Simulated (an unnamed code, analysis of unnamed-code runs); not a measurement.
**Re_S (site 2) in monolayer ReS2: energy, spin and levels**

Question: what does Re_S (site 2) cost in monolayer ReS2, which spin state does it take, and where do its states lie against the vacuum level? Model: a cell of 48 host atoms with 1 S taken out and 1 Re put in, with vacuum above and below.

Method: plane-wave PAW DFT, PBEsol and LDA; supercells relaxed in a periodic cell with vacuum, the primitive cell and the final single points with the Coulomb interaction cut along the normal, in the unnamed code.

## Step 1: The structure

The cell holds 48 atoms: 17 Re and 31 S. Its edges and angles: a = 12.866 Å, b = 12.657 Å, c = 34.000 Å, α = 90.0°, β = 90.0°, γ = 118.8°. It derives from ReS2 (ReS2 monolayer (from P-1)), repeated 2×2×1. Vacuum lies along c. Nearest the centre at fractional (0.376, 0.542, 0.540): Re19 at 0.00 Å, Re37 at 2.37 Å, Re15 at 2.37 Å, Re2 at 2.49 Å, S9 at 3.03 Å, S20 at 3.09 Å, S17 at 3.11 Å, S6 at 3.14 Å.

Structure file:

```xyz
48
Lattice="12.8658 0.0148 0.0000 -6.1052 11.0870 0.0000 0.0000 0.0000 34.0000" Properties=species:S:1:pos:R:3
Re    0.0047   -0.0013   16.9441
Re   -0.2627    4.8643   17.0559
Re    4.9620    2.3714   16.9854
Re    1.2129    2.4989   17.0146
S     3.0308    1.4155   15.8234
S     1.5877    4.4015   15.6554
S     4.5871    0.4689   18.3445
S     1.5087    0.6799   18.5643
S     3.1441    3.4549   18.1766
S    -0.0617    1.6293   15.2580
S    -0.1964    3.2336   18.7420
S    -1.7667    4.1831   15.4357
Re   -3.0479    5.5422   16.9441
Re   -3.3153   10.4078   17.0559
Re    1.9094    7.9149   16.9854
Re   -1.8397    8.0425   17.0146
S    -0.0218    6.9590   15.8234
S    -1.4649    9.9450   15.6554
Re    1.5345    6.0124   18.3445
S    -1.5439    6.2234   18.5643
S     0.0914    8.9984   18.1766
S    -3.1143    7.1728   15.2580
S    -3.2490    8.7771   18.7420
S    -4.8193    9.7266   15.4357
Re    6.4376    0.0061   16.9441
Re    6.1702    4.8717   17.0559
Re   11.3949    2.3789   16.9854
Re    7.6458    2.5064   17.0146
S     9.4637    1.4229   15.8234
S     8.0206    4.4090   15.6554
S    11.0201    0.4763   18.3445
S     7.9416    0.6873   18.5643
S     9.5770    3.4623   18.1766
S     6.3713    1.6368   15.2580
S     6.2365    3.2411   18.7420
S     4.6662    4.1905   15.4357
Re    3.3850    5.5496   16.9441
Re    3.1176   10.4152   17.0559
Re    8.3423    7.9224   16.9854
Re    4.5932    8.0499   17.0146
S     6.4111    6.9664   15.8234
S     4.9680    9.9525   15.6554
S     7.9674    6.0198   18.3445
S     4.8890    6.2308   18.5643
S     6.5243    9.0058   18.1766
S     3.3186    7.1803   15.2580
S     3.1839    8.7846   18.7420
S     1.6136    9.7340   15.4357
```

The cell's shortest repeat is 12.7 Å.

## Step 2: The perfect sheet

One layer is cut from the bulk crystal and relaxed, atoms and in-plane cell, with the Coulomb interaction cut along the normal so that the layer doesn't feel its images.

cell/input.yaml

```yaml
crystal:
  lattice:
    - [6.503301, 0.0, 0.0]
    - [-3.092483, 5.602696, 0.0]
    - [0.0, 0.0, 27.474152]
  atoms:
    - { symbol: Re, position: [0.0, 0.0, 0.4982485] }
    - { symbol: Re, position: [0.375957, 0.8767373, 0.5017269] }
    - { symbol: Re, position: [0.9747535, 0.4268633, 0.4995333] }
    - { symbol: Re, position: [0.4012023, 0.4498683, 0.5004403] }
    - { symbol: S, position: [0.5923179, 0.2553675, 0.456875] }
    - { symbol: S, position: [0.6208285, 0.7909729, 0.4508607] }
    - { symbol: S, position: [0.7550641, 0.0857218, 0.5491285] }
    - { symbol: S, position: [0.291657, 0.120858, 0.5566889] }
    - { symbol: S, position: [0.7836173, 0.6213516, 0.5431039] }
    - { symbol: S, position: [0.1274601, 0.2916393, 0.4367742] }
    - { symbol: S, position: [0.2484437, 0.5851185, 0.5632258] }
    - { symbol: S, position: [0.0842409, 0.7559072, 0.4433164] }
  periodic: [true, true, false]
basis:
  ecutwfc: 420
  xc_grid: 2
hamiltonian:
  xc: pbesol
kpoints:
  mp_grid: { grid: [6, 6, 1] }
scf:
  occupations: { method: fermi_dirac, width: 0.02 }
  max_iter: 100
relax:
  f_tol: 0.005
  max_steps: 60
  cell: {}
output:
  forces: true
checkpoint:
  write: "../cell.run"
  compress: false
  write_wavefunctions: false
  write_every: 100000
```

Run with:

```sh
$ dft run input.yaml --threads 4 --pin off --max-ram 10362MiB --backend cpu --events-out ev --progress --plain --runs-dir out
```

Numbers of over 12 decimals in the logs are rounded to 6 here.

What it wrote:

```text
[... repeated set-up lines and file paths are left out, and long positions are rounded to six places ...]
Warning: crystal.periodic: the lattice vector that does not repeat stood 0.000° off the slab's normal, 27.474 Å along it as the deck builds it. [...]
crystal.periodic: the lattice vector that does not repeat stood 0.000° off the slab's normal, 27.474 Å along it as the deck builds it. [...]
Engine: dft, aarch64-unknown-linux-gnu
Pseudopotentials: kind: paw
Pseudopotential: Re, paw, valence charge 15, recommended cutoff 420 eV (normal), Re.paw
Pseudopotential: S, paw, valence charge 6, recommended cutoff 420 eV (normal), S.paw
Functional definition: PBEsol
  exchange = pbesol_x
  correlation = pbesol_c
Crystal: 12 atoms, lattice volume = 1120.346 Å³
Basis set: ecut = 420 eV, 21871 PW (Γ), exchange–correlation on 90×90×432 points (8 copies of the dense FFT grid, shifted against one another)
Bands: 66, of which v1, the nominal top of the filled ones, is band 54 counted from 1 (53 counted from 0)
Symmetry: 1 space group operations
Space group: P1 (ITA 1), of the structure as read, at distance tolerance 1.0e-4 Å
k-points: 20 of 36 (time reversal used)
Non-local potential: Re, projectors of the file, l = 0: 3, l = 1: 2, l = 2: 2, l = 3: 1
Non-local potential: S, projectors of the file, l = 0: 2, l = 1: 2, l = 2: 2
PAW form: soft (Blöchl's): semilocal exchange-correlation on the pseudo side does not see the compensation charge
PAW frozen core: Re, regenerated for the run's functional, and the local potential with it (the file was generated under x = pbe(κ = 0.804, μ = 0.219515), c = pbe(β = 0.066725))
PAW frozen core: S, regenerated for the run's functional, and the local potential with it (the file was generated under x = pbe(κ = 0.804, μ = 0.219515), c = pbe(β = 0.066725))
PAW one-centre angular grid: Re, 590 points (default); XC on 64 Gauss nodes
PAW one-centre angular grid: S, 110 points (default); XC on 64 Gauss nodes
Initial density: superposition of atomic densities (neutral atoms: chi_scale 0, normalization atom), corrected by the library's trained network
Initial wavefunctions: pseudopotential atomic-orbital guess
Functional: x = pbesol(κ = 0.804, μ = 0.123457), c = pbesol(β = 0.046)
SCF iter   1: F=—  HF=-50035.722879 eV  |F-HF|=—  |Δ(HF+E_count)|=         —  Δρ=3.47e-3  dr2=1.11e-1  ethr=1.77e-3  ⟨swp⟩=14.2  Hψ=9349  notcnv=0  defer=1
preconditioner: auto → Resta (q_TF=auto, 1.847 Å⁻¹)  ε∞=2.5  [insulator: Δε(μ)=1.441 eV  Ē_g=8.001 eV  σ=0.020 eV  W_gap=1.00  n_scr=108 (ndim 8)  ℏωp=9.7 eV  f_vac=0.776  D(μ)=0.00/eV (n_scr^D=0)  ε∞_Penn≈2.5  vacuum switching on, ρ_ref=4.6e-3 e/Å³]
[...]
basis re-selected at this cell: Δ(F+E_penalty+E_count) = +1.219e-3 eV, ΔP = -0.001 N/m vs the last step (what re-selecting the basis moved, of the pressure what is left beyond the Pulay correction that the steps carried, after the strain that the cell walked [...]
SCF converged after 8 iterations
Free energy (F): -50035.796751 eV
Harris-Foulkes:  -50035.796751 eV  (|F-HF|=5.82e-11)
Internal energy: -50035.796751 eV  (E = F + TS)
E sigma→0 (E₀):  -50035.796751 eV
Fermi energy:    -5.069645 eV
--- Per-component energies (eV) ---
  E_band       = -2676.106881
  E_kinetic    = 3026.429646
  E_local      = -195528.281386  (includes V_loc(G=0)·N_el)
  E_nonlocal   = 433.955493
  E_hartree    = 95964.896322
  E_xc         = -2375.477526
  E_vxc        = -1917.129325  (∫ρ·V_xc dr)
  E_paw        = -38796.900378  (= ΣΔE_a)
  E_vpaw       = -620.873227  (= ΣTr[D̂ρ^β])
  E_aug_tail   = -0.000283  (compensation charges beyond the density's cutoff)
  E_ewald      = 87238.152720
  E_core_change = 1.428641  (= ΣΔE_core)
  E_smearing   = -0.000000  (= −TS)
  E_closure    = -0.000000  (closes the sum)
  Σ components = -50035.796751   (vs F -50035.796751, Δ=0.00e0)
--- Forces (eV/Å), atoms counted from 1 ---
  atom   1  Re     0.00119922    -0.00142657    -0.00044845
  atom   2  Re    -0.00124973     0.00141852     0.00043558
  atom   3  Re     0.00051970     0.00177657    -0.00013354
  atom   4  Re    -0.00056636    -0.00177559     0.00013005
  atom   5  S     -0.00013559    -0.00031501     0.00024072
  atom   6  S     -0.00010903     0.00018431    -0.00010513
  atom   7  S      0.00012819    -0.00017600     0.00011719
  atom   8  S      0.00073286     0.00095387     0.00036012
  atom   9  S      0.00015251     0.00031514    -0.00023386
  atom  10  S     -0.00031742     0.00063743    -0.00038227
  atom  11  S      0.00035052    -0.00063620     0.00037500
  atom  12  S     -0.00070516    -0.00095589    -0.00035615
  max |Σ_I F_I| component: 7.46e-7 eV/Å
--- 2D stress c σ (N/m, compression-positive) ---
        0.000548       0.000485      -0.000000
        0.000485       0.000901      -0.000000
       -0.000000      -0.000000       0.000000
  P = ½ c Tr σ = 0.0007 N/m
--- Relaxed structure (6 steps of the walk, 6 accepted, 1 SCFs on fresh bases) ---
  F+E_penalty+E_count = -50035.79675087 eV   max|allowed force component| = 1.777e-3 eV/Å   (the final SCF, on the basis selected at the relaxed cell)
  cell:  # Å, volume = 1097.2078 Å³
    - [6.432911, 0.00742303, 0]
    - [-3.052616, 5.543504, 0]
    - [0, 0, 30.748301]
  atoms:
    - { symbol: Re, position: [0.000611, -0.000242, 0.444934] }
    - { symbol: Re, position: [0.375313, 0.876976, 0.448572] }
    - { symbol: Re, position: [0.973721, 0.426484, 0.446277] }
    - { symbol: Re, position: [0.402203, 0.450250, 0.447229] }
    - { symbol: S, position: [0.591932, 0.254548, 0.408487] }
    - { symbol: S, position: [0.623193, 0.793165, 0.403025] }
    - { symbol: S, position: [0.752730, 0.083570, 0.490481] }
    - { symbol: S, position: [0.292535, 0.122248, 0.497628] }
    - { symbol: S, position: [0.783992, 0.622187, 0.485020] }
    - { symbol: S, position: [0.129806, 0.293745, 0.390101] }
    - { symbol: S, position: [0.246118, 0.582990, 0.503406] }
    - { symbol: S, position: [0.083389, 0.754486, 0.395878] }
```

It took 3.5 min on 4 threads of Arm Neoverse V2, shared host; peak memory 2.5 GiB.

The in-plane vectors went from 6.503 and 6.400 Å, as in the bulk, to 6.433 and 6.328 Å; the layer is 3.48 Å thick between its outer atoms.

## Step 3: Does the sheet stay flat and symmetric?

The defect-free supercell is relaxed from atoms displaced by 0.08 Å at random. A buckling or a charge-density wave of the sheet itself would otherwise be counted to the defect.

pristine.relax/input.yaml

```yaml
crystal:
  lattice:
    - [12.8658224024, 0.0148460685, 0.0]
    - [-6.1052316435, 11.0870076915, 0.0]
    - [0.0, 0.0, 15.0]
  atoms:
    - { symbol: Re, position: [0.0003056663, -0.0001210185, 0.496270942] }
    - { symbol: Re, position: [0.1876563712, 0.4384881917, 0.5037290373] }
    - { symbol: Re, position: [0.4868606796, 0.2132421508, 0.4990245997] }
    - { symbol: Re, position: [0.2011013142, 0.2251250051, 0.5009753714] }
[... 38 atom lines left out ...]
    - { symbol: S, position: [0.8763651967, 0.5417848147, 0.5896366278] }
    - { symbol: S, position: [0.6462672838, 0.5611240193, 0.6042878001] }
    - { symbol: S, position: [0.8919959843, 0.811093301, 0.5784418777] }
    - { symbol: S, position: [0.5649028156, 0.6468722582, 0.3838686412] }
    - { symbol: S, position: [0.6230588915, 0.7914948865, 0.6161313588] }
    - { symbol: S, position: [0.541694492, 0.8772431366, 0.3957122061] }
basis:
  ecutwfc: 420
  xc_grid: 2
hamiltonian:
  xc: pbesol
kpoints:
  mp_grid: { grid: [1, 1, 1] }
scf:
  occupations: { method: fermi_dirac, width: 0.01 }
  max_iter: 100
output:
  forces: true
relax:
  f_tol: 0.015
  max_steps: 100
  random_displacement: { amplitude: 0.08, seed: 5385 }
```

What it wrote:

```text
[...]
Crystal: 48 atoms, lattice volume = 2141.012 Å³
Basis set: ecut = 420 eV, 41821 PW (Γ), exchange–correlation on 180×180×216 points (8 copies of the dense FFT grid, shifted against one another)
Bands: 264, of which v1, the nominal top of the filled ones, is band 216 counted from 1 (215 counted from 0)
Symmetry: 1 space group operations
k-points: 1
[...]
SCF iter   1: F=—  HF=-200140.140377 eV  |F-HF|=—  |Δ(HF+E_count)|=         —  Δρ=5.19e-3  dr2=4.90e-1  ethr=1.77e-3  ⟨swp⟩=8.0  Hψ=1116  notcnv=0  defer=28
[...]
SCF iter  11: F=-200140.140173 eV  HF=-200140.140175 eV  |F-HF|=1.44e-6  |Δ(HF+E_count)|=   5.22e-7  Δρ=7.59e-6  dr2=2.97e-6  ethr=1.30e-9  ⟨swp⟩=3.0  Hψ=937  notcnv=0
SCF 1 converged in 11 iterations: F = -200140.140173 eV  dr2 = 2.97e-6
[...]
- { symbol: S, position: [0.376909, 0.041804, 0.589836] }
    - { symbol: S, position: [0.146274, 0.060583, 0.604415] }
    - { symbol: S, position: [0.392163, 0.310958, 0.578227] }
    - { symbol: S, position: [0.065284, 0.146637, 0.383457] }
    - { symbol: S, position: [0.123192, 0.291735, 0.616206] }
    - { symbol: S, position: [0.042228, 0.377761, 0.395289] }
    - { symbol: Re, position: [0.000393, 0.499667, 0.496122] }
    - { symbol: Re, position: [0.188160, 0.938704, 0.503540] }
    - { symbol: Re, position: [0.487421, 0.713483, 0.498813] }
    - { symbol: Re, position: [0.201166, 0.724837, 0.500917] }
[...]
- { symbol: Re, position: [0.500445, 0.499648, 0.496186] }
    - { symbol: Re, position: [0.688146, 0.938660, 0.503425] }
    - { symbol: Re, position: [0.987394, 0.713546, 0.498722] }
    - { symbol: Re, position: [0.701175, 0.724771, 0.500790] }
[...]
- { symbol: S, position: [0.892123, 0.810921, 0.578048] }
    - { symbol: S, position: [0.564948, 0.646407, 0.383446] }
    - { symbol: S, position: [0.623575, 0.791871, 0.616146] }
    - { symbol: S, position: [0.542157, 0.877671, 0.395243] }
[key lines of the parts left out:]
SCF converged after 5 iterations
Free energy (F): -200142.623736 eV
Fermi energy:    1.552364 eV
```

Elapsed: 46 s, on 4 threads; peak memory 2.1 GiB; 3 min of CPU time.

At the zone centre alone the symmetric supercell lies within 12 meV an atom of the primitive cell's dense mesh.

It ends 0.007 eV below the symmetric cell, so the symmetric sheet is kept as the host.

## Step 4: Band edges against the vacuum level

With the interaction cut along the normal, the potential far from the sheet is the zero of energy, so band edges and defect states of different cells share one scale, as long as a cell has no dipole along the normal.

host/input.yaml

```yaml
crystal:
  lattice:
    - [6.4329112012, 0.0074230342, 0.0]
    - [-3.0526158217, 5.5435038458, 0.0]
    - [0.0, 0.0, 34.0]
  atoms:
    - { symbol: Re, position: [0.0006113326, -0.0002420369, 0.4983548273] }
    - { symbol: Re, position: [0.3753127425, 0.8769763834, 0.5016451635] }
    - { symbol: Re, position: [0.9737213592, 0.4264843017, 0.4995696763] }
    - { symbol: Re, position: [0.4022026283, 0.4502500103, 0.5004303109] }
    - { symbol: S, position: [0.5919317264, 0.2545476899, 0.4653932522] }
    - { symbol: S, position: [0.6231931833, 0.7931645188, 0.4604543612] }
    - { symbol: S, position: [0.7527303935, 0.0835696294, 0.5395455711] }
    - { symbol: S, position: [0.2925345675, 0.1222480386, 0.5460093236] }
    - { symbol: S, position: [0.7839919686, 0.6221866021, 0.5346067107] }
    - { symbol: S, position: [0.1298056312, 0.2937445164, 0.448765577] }
    - { symbol: S, position: [0.246117783, 0.582989773, 0.551234423] }
    - { symbol: S, position: [0.083388984, 0.7544862733, 0.4539906792] }
  periodic: [true, true, false]
basis:
  ecutwfc: 420
  xc_grid: 2
hamiltonian:
  xc: pbesol
kpoints:
  mp_grid: { grid: [2, 2, 1] }
  band_path: { path: [VBM, CBM], npoints: 1 }
scf:
  occupations: { method: fixed }
  max_iter: 100
output:
  forces: true
  eigenvalues: true
  write_potential: true
  volumetric_format: npy
```

What it wrote:

```text
[...]
Warning: the atoms were moved onto the symmetric positions of the space group found under crystal.symmetry.tolerance 1.0e-5 (fractional; [...]
[...]
Crystal: 12 atoms, lattice volume = 1213.240 Å³
Basis set: ecut = 420 eV, 23739 PW (Γ), exchange–correlation on 90×90×480 points (8 copies of the dense FFT grid, shifted against one another)
Bands: 66, of which v1, the nominal top of the filled ones, is band 54 counted from 1 (53 counted from 0)
Symmetry: 2 space group operations
[...]
k-points: 4
[...]
SCF iter   1: F=—  HF=-50035.641042 eV  |F-HF|=—  |Δ(HF+E_count)|=         —  Δρ=3.41e-3  dr2=1.05e-1  ethr=1.77e-3  ⟨swp⟩=7.5  Hψ=1425  notcnv=0  defer=37
[...]
SCF iter  10: F=-50035.654347 eV  HF=-50035.654347 eV  |F-HF|=1.01e-8  |Δ(HF+E_count)|=   2.73e-8  Δρ=5.97e-7  dr2=5.62e-9  ethr=9.26e-11  ⟨swp⟩=33.0  Hψ=3354  notcnv=0
SCF 1 converged in 10 iterations: F = -50035.654347 eV  dr2 = 5.62e-9
[...]
NSCF: frozen V_eff on 20 k-points
[...]
SCF converged after 10 iterations
Free energy (F): -50035.654347 eV
[...]
Internal energy: -50035.654347 eV  (E = F + TS)
E sigma→0 (E₀):  -50035.654347 eV
Fermi energy:    -5.829276 eV
[...]
--- Forces (eV/Å), atoms counted from 1 ---
  atom   1  Re    -0.00706832    -0.05784101     0.00696721
  atom   2  Re     0.00706832     0.05784101    -0.00696721
  atom   3  Re     0.01525083     0.06579760    -0.02168929
  atom   4  Re    -0.01525083    -0.06579760     0.02168929
  atom   5  S      0.00659948     0.00148650     0.00812044
  atom   6  S     -0.00202809     0.02975275    -0.07194654
  atom   7  S      0.00202809    -0.02975275     0.07194654
  atom   8  S      0.03349038    -0.04606567     0.05367078
  atom   9  S     -0.00659948    -0.00148650    -0.00812044
  atom  10  S      0.00856885    -0.02750373    -0.08405310
  atom  11  S     -0.00856885     0.02750373     0.08405310
  atom  12  S     -0.03349038     0.04606567    -0.05367078
  max |Σ_I F_I| component: 0.00e0 eV/Å
--- Band table (eV) ---
[...]
[... further k-points left out ...]
```

Wall time 66 s (4 threads); peak memory 2.4 GiB.

The band edges were searched for over the zone, on the density of this mesh. The valence top lies 5.81 eV and the conduction bottom 4.35 eV below the vacuum level: a gap of 1.46 eV.

(Part 1 of 3 ends here.)

[Logs are printed without paths, hosts, clocks, repeated set-up lines and the standing remarks that a program may print on its own settings, such as how far it seeks lower states.]

[Hosts, paths, dates, database ids (printed as entryN), source tags and the programs' standing remarks are cut or masked in the printed files.]

[Maps of the electrostatic potential energy from the unnamed code leave out the sawtooth potential of an applied field or a dipole correction, so their vacuum need not be flat.]
